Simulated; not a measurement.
# LiAlO2 (R-3m): G0W0 and the treatment of frequencies and band sums

```yaml
crystal:
  lattice:
    - [1.35100, 0.78000, 4.56767]
    - [-1.35100, 0.78000, 4.56767]
    - [0.00000, -1.56000, 4.56767]
  atoms:
    - { symbol: Al, position: [0.00000, 0.00000, 0.00000] }
    - { symbol: Li, position: [0.50000, 0.50000, 0.50000] }
    - { symbol: O, position: [0.25000, 0.25000, 0.25000] }
    - { symbol: O, position: [0.75000, 0.75000, 0.75000] }
```

Held fixed:

```
orbitals        : PBE
datasets        : soft PAW set, first generation
k mesh          : 4×4×4
response cutoff : 200 eV
wave cutoff     : 420 eV
```

The gap is read direct at Γ, linearised, between the Kohn-Sham band edges among the points solved. The direct gap is read between the top filled and lowest empty Kohn-Sham band at Γ. Runs with cut sums weigh the q → 0 term analytically. The completed-sum build treats it its own way, which on a coarse mesh shifts the gap as well.

| treatment | KS gap (eV) | G0W0 gap (eV) | direct at Γ (eV) |
| --- | --- | --- | --- |
| contour deformation, sums cut at 186 empty bands | 6.71 | 9.67 | 9.67 |
| plasmon pole fitted at 27.64i eV, sums cut at 186 empty bands | 6.71 | 9.61 | 9.61 |
| contour deformation, 76 empty bands and completed sums (trial build, its own q → 0 term) | 6.71 | 9.82 | 9.82 |

Farthest from contour deformation, sums cut at 186 empty bands in the G0W0 gap: contour deformation, 76 empty bands and completed sums (trial build, its own q → 0 term) (+0.14 eV). The nearest differs by 0.065 eV.

Soft PAW datasets can miss an all-electron G0W0 gap by more than 5 %. The cell is a model at fixed atoms and needn't be the relaxed known crystal. The mesh is coarse, so these are values at the stated settings, not converged ones. Band sums or response are cut, so the gap isn't at its basis limit. The gap is read on the mesh, and the crystal's band edges can lie off it.
